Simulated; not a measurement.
# LaZn3 in the AuCu3-type structure

Computed with an electronic-structure code (plane waves, PAW, 420 eV cutoff): PBEsol, scalar-relativistic, no spin polarisation, 8×8×8 k-mesh, Gaussian smearing of 0.05 eV. The datasets are the program's generated set soft_2.

```
La Zn
1.0
     4.38088    0.00000    0.00000
     0.00000    4.38088    0.00000
     0.00000    0.00000    4.38088
La Zn
1 3
Direct
  0.00000 0.00000 0.00000
  0.00000 0.50000 0.50000
  0.50000 0.50000 0.00000
  0.50000 0.00000 0.50000
```

The cell came from substitution into a structure type; whether the compound takes it is for experiment to say.

The run above is the reference. The same cell was run again with other input settings; several of them aren't fit for production, so the rows show the settings' effect and aren't properties of the material.

| keys changed | outcome | ΔE (meV/atom) | P (GPa) | gap on the mesh (eV) | cell moment (μB) | largest force component (eV/Å) | SCF iterations | rough core-seconds | new warnings |
| --- | --- | --- | --- | --- | --- | --- | --- | --- | --- |
| none (reference) | converged | 0.0 | 0.0 | metal | – | 0.000 | – | – | – |
| hamiltonian.xc: "pbesol" → "revpbe"; scf.occupations.width: 0.05 → null; scf.occupations.method: "gaussian" → "tetrahedron" | converged | – | 5.0 | metal | – | 0.000 | 7 | 11 | band table not solved further; tetrahedron derivatives may miss energy slope |
| scf.mixing.preconditioner: "kerker_dos" | converged | 0.0 | 0.0 | metal | – | 0.000 | 8 | 11 | – |
| scf.occupations.method: "gaussian" → "methfessel_paxton"; scf.occupations.width: 0.05 → 0.1 | converged | 0.1 | 0.0 | metal | – | 0.000 | 8 | 11 | – |

ΔE is the energy with the smearing extrapolated to zero. It is left out where the change alters the Hamiltonian or the spin treatment. The varied runs start from atomic densities (corrected by the program's trained start where that serves), with the default search for lower states unless a row changes it.

Question: What happens with these changes: hamiltonian.hubbard: {"sites": [{"species": "La", "l": "f", "u_eff": 3.0}], "double_counting": "fll"}; scf.eigensolver.kind: "davidson"; basis.precision: "f64"; scf.occupations.method: "gaussian" → "fermi_dirac"; scf.occupations.width: 0.05 → 0.005?

Answer: outcome converged, P (GPa) 0.4, gap on the mesh (eV) metal, largest force component (eV/Å) 0.000, SCF iterations 9, rough core-seconds 19, new warnings filled band counts differ across k points.

Changing scf.mixing.preconditioner only steers the path to self-consistency, so the energy stays within 0.5 meV/atom.

2 further runs (cut off, refused for memory, with changed atoms or starts, or in doubt) are left out.

Of the reference: No spin–orbit coupling, a notable omission for heavy elements.

Hardware used for the timed runs behind this: 4 threads of Arm Neoverse N1. The hosts were shared with other jobs. The program was a development build.
